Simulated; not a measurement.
Method: DFT PBE, scalar-relativistic, plane waves, PAW. All cells share a 420 eV cutoff and Γ-centred k meshes spaced at most about 0.3 Å⁻¹ (about 0.25 or finer for metals, 2π included). No spin polarisation in the final relaxations.

Temperature and zero-point effects are left out.

Compare these two cells of AlB2N3, each relaxed at this level.

1.

```
Al B N
1.0
     2.76804    0.00000    0.00000
    -1.38402    2.39720    0.00000
     0.00000    0.00000   25.97745
Al B N
2 4 6
Direct
  0.00000 0.00000 0.25000
  0.00000 0.00000 0.75000
  0.00000 0.00000 0.91745
  0.00000 0.00000 0.58255
  0.00000 0.00000 0.08255
  0.00000 0.00000 0.41745
  0.66667 0.33333 0.75000
  0.66667 0.33333 0.08255
  0.66667 0.33333 0.41745
  0.33333 0.66667 0.91745
  0.33333 0.66667 0.25000
  0.33333 0.66667 0.58255
```

2.

```
Al B N
1.0
     2.71219    0.00000    0.00000
    -1.35610    2.34883    0.00000
     0.00000    0.00000   26.94441
Al B N
2 4 6
Direct
  0.66667 0.33333 0.83891
  0.66667 0.33333 0.16109
  0.66667 0.33333 0.50000
  0.33333 0.66667 0.66619
  0.33333 0.66667 0.00000
  0.33333 0.66667 0.33381
  0.00000 0.00000 0.81923
  0.00000 0.00000 0.18077
  0.00000 0.00000 0.50000
  0.00000 0.00000 0.66611
  0.00000 0.00000 0.00000
  0.00000 0.00000 0.33389
```

Question: Which arrangement of the elements on these sites is preferred, and by what margin?

Answer: Cell 2 is lower, by 18 meV/atom. The two share one framework of sites and differ in which element sits where. Cell 1 has space group P6_3/mmc (No. 194), 14.4 Å³/atom and a gap of 2.97 eV on its mesh; cell 2 has space group P-6m2 (No. 187), 14.3 Å³/atom and no gap. Counting B or N atoms around Al (for each partner element, those within 1.25 times its shortest distance or 1.15 times the sum of covalent radii, where it is the nearest in units of that sum or under 1.3), cell 1 and cell 2 both have Al 3. Both come from invented guesses. A third cell relaxed alike, in P-1, lies 0.58 eV/atom below the lower of the two.

No dispersion correction is applied, so the spacing and binding between layers, chains or molecules are poorly described (P6_3/mmc, P-6m2), and this can change margins and order among such cells. Kohn–Sham gaps at this level usually fall short of measured ones. The zero gap of P-6m2 may come from the functional, which often closes small gaps, or the cell may be a true semimetal. Cells relaxed within their symmetry can be saddle points.

Cost: 3 of the runs behind this (PBE cell relaxation; inputs of 12 atoms) took 19 s to 4.9 min of wall time each, on one thread of Arm Neoverse V1. Launch command: `dft run input.yaml --threads 1 --pin off --max-ram 2560MiB --backend cpu --events-out ev --progress --plain --runs-dir out`. The hosts were shared, and the program was a development build.
